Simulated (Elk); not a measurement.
**A metal with nuclear charge 82.00 (Pb)**

Elk 11.2.3 (with local patches), all-electron APW+lo, PBE, scalar-relativistic bands, R·Kmax = 7.5, lmax = 8, energies extrapolated to zero smearing, Fermi–Dirac smearing of 0.082 eV, spheres of 2.60 bohr, meshes bcc 14×14×14, fcc 13×13×13, hcp 12×12×7; all structures at 31.91 Å³/atom, hcp at c/a = 1.62. For eight real non-magnetic metals such differences agreed with a second LAPW code within 2 meV/atom on the same meshes, but the meshes themselves leave up to 10 meV/atom. N(EF) comes from the interpolated density of states. The volume was set, not relaxed.

```
structure  E − E(bcc, no spin) (meV/atom)  N(EF), interpolated DOS (states/eV/atom)
      bcc                             0.0                                         ?
      fcc                               ?                                      0.54
      hcp                           -23.1                                      0.61
```

Task: Fill in "E − E(bcc, no spin) (meV/atom)" for the row "fcc".

Result: -45.0.

Task: What belongs in the row "bcc", column "N(EF), interpolated DOS (states/eV/atom)"?

Result: 0.63.

Cost: 3 timed runs behind this needed 17 to 29 s of wall time each, on one thread of AMD EPYC 7R43 (Zen 3). Launch command: `OMP_NUM_THREADS=1 elk`. The hosts were shared, so the times are rough.
